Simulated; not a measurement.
Geometry optimisation: input, command and trajectory.

```yaml
crystal:
  lattice:
    - [3.0313438543, 1.7501471902, 5.1013995575]
    - [-3.0313438543, 1.7501471902, 5.1013995575]
    - [0.0, -3.5002943805, 5.1013995575]
  atoms:
    - { symbol: Ge, position: [0.1775, 0.3225, 0.75] }
    - { symbol: Ge, position: [0.75, 0.1775, 0.3225] }
    - { symbol: Ge, position: [0.3225, 0.75, 0.1775] }
    - { symbol: Ge, position: [0.8225, 0.6775, 0.25] }
    - { symbol: Ge, position: [0.25, 0.8225, 0.6775] }
    - { symbol: Ge, position: [0.6775, 0.25, 0.8225] }
    - { symbol: S, position: [0.5, 0.5, 0.5] }
    - { symbol: S, position: [0.0, 0.0, 0.0] }
basis:
  ecutwfc: 420
kpoints:
  mp_grid: { grid: [6, 6, 6] }
hamiltonian:
  xc: pbe
scf:
  occupations: { method: gaussian, width: 0.1 }
  lower_state_search: "off"
output:
  forces: true
  stress: true
  eigenvalues: true
relax:
  adjacent_minimum: "off"
  f_tol: 0.04
  max_steps: 70
  cell: { stress_tol: 0.4 }
```

```bash
dft run input.yaml --threads 1 --pin off --max-ram 2560MiB --backend cpu --events-out ev --progress --plain --runs-dir out
```

All numbers below come from DFT PBE, scalar-relativistic, plane waves, PAW.

Of 10 frames 9 are shown, positions in Å and forces in eV/Å; the SCF threshold varies from step to step. Steps run on the plane waves of an earlier cell, with a Pulay correction in the pressure. The basis is chosen afresh for the last frame, the zero of the energies, and at times for earlier ones too; energy and pressure step there, also at an unchanged geometry.

```xyz
8
Lattice="3.0313 1.7501 5.1014 -3.0313 1.7501 5.1014 0.0000 -3.5003 5.1014" Properties=species:S:1:pos:R:3:forces:R:3 pbc="T T T" step=1 free_energy_over_end_meV_per_atom=1079.92 pressure_GPa=24.56
Ge   -0.4395   -1.7501    6.3767   -1.5544    0.0000    0.0000
Ge    1.7354    0.4944    6.3767    0.7772   -1.3461    0.0000
Ge   -1.2959    1.2557    6.3767    0.7772    1.3461    0.0000
Ge    0.4395    1.7501    8.9274    1.5544    0.0000    0.0000
Ge   -1.7354   -0.4944    8.9274   -0.7772    1.3461    0.0000
Ge    1.2959   -1.2557    8.9274   -0.7772   -1.3461    0.0000
S     0.0000    0.0000    7.6521    0.0000    0.0000    0.0000
S     0.0000    0.0000    0.0000    0.0000    0.0000    0.0000
8
Lattice="3.1619 1.8255 5.3500 -3.1619 1.8255 5.3500 0.0000 -3.6510 5.3500" Properties=species:S:1:pos:R:3:forces:R:3 pbc="T T T" step=2 free_energy_over_end_meV_per_atom=651.81 pressure_GPa=10.90
Ge   -0.5729   -1.8255    6.6875   -1.1459    0.0000    0.0000
Ge    1.8674    0.4166    6.6875    0.5730   -0.9924    0.0000
Ge   -1.2945    1.4089    6.6875    0.5730    0.9924    0.0000
Ge    0.5729    1.8255    9.3625    1.1459    0.0000    0.0000
Ge   -1.8674   -0.4166    9.3625   -0.5730    0.9924    0.0000
Ge    1.2945   -1.4089    9.3625   -0.5730   -0.9924    0.0000
S     0.0000    0.0000    8.0250    0.0000    0.0000    0.0000
S     0.0000    0.0000    0.0000    0.0000    0.0000    0.0000
8
Lattice="3.2390 1.8701 5.4669 -3.2390 1.8701 5.4669 0.0000 -3.7401 5.4669" Properties=species:S:1:pos:R:3:forces:R:3 pbc="T T T" step=3 free_energy_over_end_meV_per_atom=440.86 pressure_GPa=2.35
Ge   -0.7951   -1.8701    6.8336   -0.7139    0.0000    0.0000
Ge    2.0171    0.2465    6.8336    0.3569   -0.6182    0.0000
Ge   -1.2220    1.6236    6.8336    0.3569    0.6182    0.0000
Ge    0.7951    1.8701    9.5671    0.7139    0.0000    0.0000
Ge   -2.0171   -0.2465    9.5671   -0.3569    0.6182    0.0000
Ge    1.2220   -1.6236    9.5671   -0.3569   -0.6182    0.0000
S     0.0000    0.0000    8.2004    0.0000    0.0000    0.0000
S     0.0000    0.0000    0.0000    0.0000    0.0000    0.0000
8
Lattice="3.2474 1.8749 5.4279 -3.2474 1.8749 5.4279 0.0000 -3.7498 5.4279" Properties=species:S:1:pos:R:3:forces:R:3 pbc="T T T" step=4 free_energy_over_end_meV_per_atom=330.41 pressure_GPa=-1.31
Ge   -1.0099   -1.8749    6.7849   -0.6790    0.0000    0.0000
Ge    2.1286    0.0629    6.7849    0.3395   -0.5880    0.0000
Ge   -1.1188    1.8120    6.7849    0.3395    0.5880    0.0000
Ge    1.0099    1.8749    9.4988    0.6790    0.0000    0.0000
Ge   -2.1286   -0.0629    9.4988   -0.3395    0.5880    0.0000
Ge    1.1188   -1.8120    9.4988   -0.3395   -0.5880    0.0000
S     0.0000    0.0000    8.1418    0.0000    0.0000    0.0000
S     0.0000    0.0000    0.0000    0.0000    0.0000    0.0000
8
Lattice="3.2290 1.8643 5.3098 -3.2290 1.8643 5.3098 0.0000 -3.7286 5.3098" Properties=species:S:1:pos:R:3:forces:R:3 pbc="T T T" step=5 free_energy_over_end_meV_per_atom=203.25 pressure_GPa=-3.36
Ge   -1.2120   -1.8643    6.6372   -0.6971    0.0000    0.0000
Ge    2.2205   -0.1175    6.6372    0.3485   -0.6037    0.0000
Ge   -1.0085    1.9818    6.6372    0.3485    0.6037    0.0000
Ge    1.2120    1.8643    9.2921    0.6971    0.0000    0.0000
Ge   -2.2205    0.1175    9.2921   -0.3485    0.6037    0.0000
Ge    1.0085   -1.9818    9.2921   -0.3485   -0.6037    0.0000
S     0.0000    0.0000    7.9646    0.0000    0.0000    0.0000
S     0.0000    0.0000    0.0000    0.0000    0.0000    0.0000
8
Lattice="3.1986 1.8467 5.1730 -3.1986 1.8467 5.1730 0.0000 -3.6935 5.1730" Properties=species:S:1:pos:R:3:forces:R:3 pbc="T T T" step=6 free_energy_over_end_meV_per_atom=79.00 pressure_GPa=-4.47
Ge   -1.4066   -1.8467    6.4662   -0.4185    0.0000    0.0000
Ge    2.3026   -0.2948    6.4662    0.2092   -0.3624    0.0000
Ge   -0.8960    2.1415    6.4662    0.2092    0.3624    0.0000
Ge    1.4066    1.8467    9.0527    0.4185    0.0000    0.0000
Ge   -2.3026    0.2948    9.0527   -0.2092    0.3624    0.0000
Ge    0.8960   -2.1415    9.0527   -0.2092   -0.3624    0.0000
S     0.0000    0.0000    7.7595    0.0000    0.0000    0.0000
S     0.0000    0.0000    0.0000    0.0000    0.0000    0.0000
8
Lattice="3.1328 1.8087 4.9658 -3.1328 1.8087 4.9658 0.0000 -3.6174 4.9658" Properties=species:S:1:pos:R:3:forces:R:3 pbc="T T T" step=7 free_energy_over_end_meV_per_atom=27.63 pressure_GPa=-1.52
Ge   -1.5792   -1.8087    6.2072    0.5236    0.0000    0.0000
Ge    2.3560   -0.4633    6.2072   -0.2618    0.4534    0.0000
Ge   -0.7768    2.2720    6.2072   -0.2618   -0.4534    0.0000
Ge    1.5792    1.8087    8.6901   -0.5236    0.0000    0.0000
Ge   -2.3560    0.4633    8.6901    0.2618   -0.4534    0.0000
Ge    0.7768   -2.2720    8.6901    0.2618    0.4534    0.0000
S     0.0000    0.0000    7.4487    0.0000    0.0000    0.0000
S     0.0000    0.0000    0.0000    0.0000    0.0000    0.0000
8
Lattice="3.1617 1.8254 4.7107 -3.1617 1.8254 4.7107 0.0000 -3.6508 4.7107" Properties=species:S:1:pos:R:3:forces:R:3 pbc="T T T" step=8 free_energy_over_end_meV_per_atom=1.14 pressure_GPa=-0.68
Ge   -1.5011   -1.8254    5.8884   -0.0689    0.0000    0.0000
Ge    2.3314   -0.3873    5.8884    0.0345   -0.0597    0.0000
Ge   -0.8303    2.2127    5.8884    0.0345    0.0597    0.0000
Ge    1.5011    1.8254    8.2437    0.0689    0.0000    0.0000
Ge   -2.3314    0.3873    8.2437   -0.0345    0.0597    0.0000
Ge    0.8303   -2.2127    8.2437   -0.0345   -0.0597    0.0000
S     0.0000    0.0000    7.0660    0.0000    0.0000    0.0000
S     0.0000    0.0000    0.0000    0.0000    0.0000    0.0000
8
Lattice="3.1538 1.8208 4.6515 -3.1538 1.8208 4.6515 0.0000 -3.6417 4.6515" Properties=species:S:1:pos:R:3:forces:R:3 pbc="T T T" step=10 free_energy_over_end_meV_per_atom=0.00 pressure_GPa=0.20
Ge   -1.5137   -1.8208    5.8144    0.0139    0.0000    0.0000
Ge    2.3337   -0.4005    5.8144   -0.0070    0.0121    0.0000
Ge   -0.8200    2.2213    5.8144   -0.0070   -0.0121    0.0000
Ge    1.5137    1.8208    8.1402   -0.0139    0.0000    0.0000
Ge   -2.3337    0.4005    8.1402    0.0070   -0.0121    0.0000
Ge    0.8200   -2.2213    8.1402    0.0070    0.0121    0.0000
S     0.0000    0.0000    6.9773    0.0000    0.0000    0.0000
S     0.0000    0.0000    0.0000    0.0000    0.0000    0.0000
```

The start puts this composition into another compound's structure type, which needn't suit it. At the end the space group is R-3c (tolerance 0.05 Å).

It took 3.1 min on 1 thread of Arm Neoverse V1 (shared host), peak memory 0.56 GiB.

The k mesh is coarse.